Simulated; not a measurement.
A single-point calculation of BP in the wurtzite structure with a PAW code, at the level HSE06. The cell was relaxed with r2SCAN and then strained (uniaxial -5.11 % along x, other directions held), with the atoms relaxed again with r2SCAN; k points keep the names of the unstrained zone.

Input (YAML):
```yaml
crystal:
  lattice:
    - [3.0277624891, 0.0, 0.0]
    - [-1.5138812445, 2.7633251472, 0.0]
    - [0.0, 0.0, 5.295371567]
  atoms:
    - { symbol: B, position: [0.3354975431, 0.6709950862, 0.0016323808] }
    - { symbol: B, position: [0.6645024569, 0.3290049138, 0.5016323808] }
    - { symbol: P, position: [0.3348999445, 0.669799889, 0.3733676192] }
    - { symbol: P, position: [0.6651000555, 0.330200111, 0.8733676192] }
kpoints:
  mp_grid: { grid: [6, 6, 4] }
  band_path:
    path:
      - [0.0, 0.0, 0.0]
      - [0.5, 0.0, 0.0]
      - [0.3333333333, 0.3333333333, 0.0]
      - [0.0, 0.0, 0.5]
      - [0.5, 0.0, 0.5]
      - [0.3333333333, 0.3333333333, 0.5]
    npoints: 1
hamiltonian:
  xc: hse06
scf:
  occupations: { method: fixed }
  n_extra_bands: 5
output:
  forces: true
  stress: true
  eigenvalues: true
```

Q: Predict the output.

A: What the program printed (shortened):
```
scf.n_extra_bands = 5 over 8 filled bands (N_el = 16.0): the run solves 13 bands
Functional definition: HSE06
Crystal: 4 atoms, lattice volume = 44.305 Å³
Basis set: ecut = 420 eV, 861 PW (Γ)
Symmetry: 4 space group operations
Space group: Cmc21 (ITA 36)
k-points: 39 of 144 (time reversal used)
Exchange kernel: α = 0.2500, screened, ω = 0.2079 Å⁻¹, Wigner–Seitz truncation, v(0) = 1043.5477 eV·Å³, q-mesh 6×6×4
preconditioner: auto → none  [insulator: Δε(μ)=0.932 eV  ℏωp=22.3 eV]
hybrid outer 1: dexx = +4.965e-3 eV, tail = 3.31e-6 eV
hybrid outer 2: dexx = +4.996e-8 eV, tail = 2.46e-9 eV, Δε = 9.27e-4 eV, ΔF = 2.42e-4 eV/Å
hybrid SCF converged: 2 outer / 9 inner (+4 warm-up)
Free energy (F): -1826.033134 eV
Fermi energy:    10.349277 eV
--- Forces (eV/Å), atoms counted from 1 ---
  atom   1  B       0.00000      0.01147    -0.01179
  atom   2  B       0.00000    -0.01147    -0.01179
  atom   3  P       0.00000      0.00769      0.01177
  atom   4  P       0.00000    -0.00769      0.01177
--- Stress (GPa, compression-positive) ---
       23.988793       0.000000       0.000000
        0.000000       2.210701       0.000000
        0.000000       0.000000      -0.572325
  P = ⅓ Tr σ = 8.5424 GPa (85.424 kbar)
```
The trailing digits, and the zero of the energies, depend on the potentials and thresholds.

Levels at the listed points, from bands.tsv (eV from the Fermi energy, bands near the gap, counted from 0):
```tsv
# k_distance	band_3	band_4	band_5	band_6	band_7	band_8	band_9	band_10	band_11
# fermi_ev = 10.349277
# [0, 0, 0] at k_distance = 0.000000
# [0.5, 0, 0] at k_distance = 1.183103
# [0.3333333333, 0.3333333333, 0] at k_distance = 1.848499
# [0, 0, 0.5] at k_distance = 3.305543
# [0.5, 0, 0.5] at k_distance = 4.488646
# [0.3333333333, 0.3333333333, 0.5] at k_distance = 5.154042
# levels_relative_to = fermi_ev
0.000	-2.930	-2.248	-1.086	-0.631	0.000	2.945	3.302	3.777	4.704
1.183	-8.859	-7.638	-5.540	-5.113	-3.024	1.311	3.902	4.912	5.041
1.848	-8.983	-8.682	-6.205	-6.086	-5.992	0.983	8.037	8.226	8.377
3.306	-6.619	-2.010	-2.010	-1.353	-1.353	4.157	4.157	5.215	5.215
4.489	-10.762	-4.541	-4.541	-4.253	-4.253	2.365	2.365	2.954	2.954
5.154	-10.352	-7.875	-7.875	-3.809	-3.809	3.528	3.528	5.114	5.114
```
In order the rows are Γ, M, K, A, L, H.

The HSE06 gap is indirect, 0.98 eV (Γ to K), below the direct gap of 2.94 eV at Γ. The mean pressure at these positions is +8.5 GPa, compression counted positive. (The program warns that its thresholds are loose for a hybrid's stress.)

The calculation is spin-unpolarised, and the structure need not be a phase that has been made.

The meshes of the hybrids are coarse, so their gaps aren't converged to the digits shown.

The HSE06 single point behind this (4 atoms in its input) needed 28 s of wall time on 4 threads (processor not recorded). The program was a development build.
